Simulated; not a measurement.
# Stability checks on a candidate for Al₃NiPd₂

It was reached by relaxing an invented guess, and it needn't be the stable form of this composition.

All numbers below come from an electronic-structure code, DFT PBE, scalar-relativistic, plane waves, PAW. The final run on the 6-atom cell used 420 eV, a Γ-centred 12×12×8 mesh, 0.10 eV smearing and no spin polarisation.

```cif
data_structure
_symmetry_space_group_name_H-M 'P 1'
_symmetry_Int_Tables_number 1
_cell_length_a 4.2711
_cell_length_b 4.2711
_cell_length_c 5.2430
_cell_angle_alpha 90.000
_cell_angle_beta 90.000
_cell_angle_gamma 120.000
_cell_volume 82.83
loop_
_atom_site_label
_atom_site_type_symbol
_atom_site_fract_x
_atom_site_fract_y
_atom_site_fract_z
_atom_site_occupancy
Al1 Al 0.66667 0.33333 0.84415 1
Al2 Al 0.33333 0.66667 0.15585 1
Al3 Al 0.00000 0.00000 0.50000 1
Ni1 Ni 0.00000 0.00000 0.00000 1
Pd1 Pd 0.33333 0.66667 0.66755 1
Pd2 Pd 0.66667 0.33333 0.33245 1
```

The zero of energy is the elements' standard structures at the same level; no fitted shifts are applied.

Q: These tests were run: energy against the elements; random kick, then relaxation without symmetry; phonons on a 2×2×1 q mesh; elastic tensor. What do they show?

A:

```csv
test,result
energy against the elements,−0.76 eV/atom
"random kick, then relaxation without symmetry",returns
phonons on a 2×2×1 q mesh,no imaginary mode on the mesh
elastic tensor,least eigenvalue 24 GPa
```

It fails none of these tests. Whether a mixture of other phases lies lower isn't tested here.

Trial moments died out on the coarse mesh, so the last step has no spin; another magnetic start might hold. The kick test ran on a coarse mesh. The run for the phonons used a 12×12×8 k mesh and Fermi–Dirac smearing of 0.15 eV. The run for the elastic tensor used a 12×12×8 k mesh and Fermi–Dirac smearing of 0.15 eV.

Wall-clock times, where recorded: PBE single point (2 runs, 6 atoms), 0.93 to 3.4 s each; PBE cell relaxation (6 atoms), 7 s; PBE elastic-constant run (6 atoms), 3.4 min; PBE phonon run, 4.9 min. They ran on 4 threads of Intel Xeon 6975P-C (Granite Rapids). Launch command: `dft run input.yaml --threads 4 --pin off --max-ram 8192MiB --backend cpu --events-out ev --progress --plain --runs-dir out`. This isn't a like-for-like benchmark. The hosts were shared, and the program was a development build.
